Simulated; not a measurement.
System: CsNiCl3 (parent space group No. 194, strained and rattled), 10 atoms in the cell.

All numbers below come from PBE, all-electron LAPW, point nucleus.

k-mesh 2×2×2 Γ-centred; Fermi–Dirac smearing of 0.15 eV; starting moments Ni3 -2, Ni4 2 μB; no spin–orbit coupling.

```
Cs Ni Cl
1.0
     0.08306   -0.02861    5.90733
     7.25498    0.08482    0.10080
    -3.55403    6.06603   -0.08047
Cs Ni Cl
2 2 6
Cartesian
  3.7906 3.0713 3.8386
  0.0351 5.2029 0.8399
  0.1868 0.9739 5.1859
  0.1834 1.1100 2.2612
  3.7230 5.4121 0.8622
  1.8031 0.1320 3.8632
  5.7450 0.1386 3.7932
  1.7528 1.9276 0.7980
  0.0724 2.8933 3.7591
  5.7048 2.2117 0.8572
```

Forces on the other atoms:

```
atom  Fx (eV/Å)  Fy (eV/Å)  Fz (eV/Å)
 Cs1     -0.023      0.052     -0.022
 Cs2      0.259     -0.129     -0.028
 Ni3     -0.645      0.491      0.386
 Ni4     -0.587     -0.184      0.167
 Cl7      0.056      0.058      0.160
 Cl8      0.240      0.517     -0.070
 Cl9      0.241      0.258     -0.011
Cl10      0.105     -0.271      0.082
```

(1) What forces (eV/Å) act on Cl6 and Cl5, and what is the pressure?

Answers

(1) Cl6: (0.336, -0.321, -0.561); Cl5: (0.019, -0.470, -0.103). The pressure is 2.07 GPa.

The k-mesh is coarse, so these values belong to this mesh and can lie far from the converged ones. One magnetic order was tried; another may lie lower.
